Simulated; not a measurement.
ZnCdS2: rattling a relaxed structure

The structure comes from a proposed guess, relaxed at this level; another structure or a mixture of phases may lie lower.

Level of theory: DFT PBE, scalar-relativistic, plane waves, PAW. Settings: cutoff 420 eV, Γ-centred mesh 8×4×4 on the computed 8-atom cell, Gaussian smearing of 0.02 eV; no spin polarisation.

The cell below (8 atoms, space group Pmc2_1 (No. 26)) is relaxed within its symmetry.

```
CELL_PARAMETERS angstrom
3.99257 0.00000 0.00000
0.00000 6.99236 0.00000
0.00000 0.00000 6.57430
ATOMIC_POSITIONS crystal
Zn 0.00000 0.83873 0.49851
Zn 0.00000 0.16127 0.99851
Cd 0.50000 0.32925 0.50188
Cd 0.50000 0.67075 0.00188
S 0.00000 0.14836 0.35789
S 0.50000 0.68097 0.39173
S 0.00000 0.85164 0.85789
S 0.50000 0.31903 0.89173
```

For the test it was strained at random (σ = 1.5 % a component), the atoms were moved at random (σ = 0.10 Å), and all was relaxed again on a coarse 4×2×2 mesh (in the run’s order of axes) with 0.10 eV smearing, with no symmetry imposed.

Question: What happens?

Answer: It returns, within 1 meV/atom of the unmoved cell on that mesh and with the same symmetry when read at 0.1 Å. No instability shows in this cell; modes of other wave vectors, which need another repeat, aren't tested.

Wall-clock times with 8 atoms in the input, where recorded: PBE single point, 18 s; PBE cell relaxation (2 runs), 1.9 to 6.7 min each. They ran on one thread of AMD EPYC 7571. The times give a sense of scale, and aren't a controlled comparison. The hosts were shared, so the times are rough. The program was a development build.
